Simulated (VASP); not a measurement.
The system is CeN.

```
Ce N
1.0
     0.00000    2.50550    2.50550
     2.50550    0.00000    2.50550
     2.50550    2.50550    0.00000
Ce N
1 1
Direct
  0.50000 0.50000 0.50000
  0.00000 0.00000 0.00000
```

The cell was built by a generator and isn't the measured one.

Base run:

* Program: VASP 6.6.1
* Functional: PBE
* Potentials or basis: VASP PAW PBE potentials, release 64 (Ce, N)
* Cutoff: 520 eV
* k mesh: 7 × 7 × 7
* Occupations: gaussian, width 0.05 eV
* Spin: collinear spin, zero start
* Starting moments: [0.0, 0.0] μB
* Hubbard terms: Ce f U = 8 eV

Its results: band gap on the k mesh none (metal or under the smearing width); pressure 4.2 GPa; net moment 0.00 μB per cell.

Task: The run is repeated on the same cell with these changes: spin from collinear spin, zero start to collinear spin, ferromagnetic start; moments at the start from [0.0, 0.0] to [1.0, 0.0]. What comes out?

Result: Band gap on the k mesh none (metal or under the smearing width); pressure 4.6 GPa; net moment 0.06 μB per cell; site moments Ce +0.05; N -0.00 μB.

Caveats: the magnetic or orbital state may not be the lowest; spin-orbit coupling is left out, which moves the levels of the heavy elements.

Cost: of two timed runs behind this (PBE+U single point; inputs of 2 atoms), the shorter took 38 s of wall time and the longer 43 s, on one MPI rank of Intel Xeon Platinum 8488C (Sapphire Rapids). Launch command: `mpirun -np 1 vasp_std > vasp.out`. The hosts were shared with other jobs.
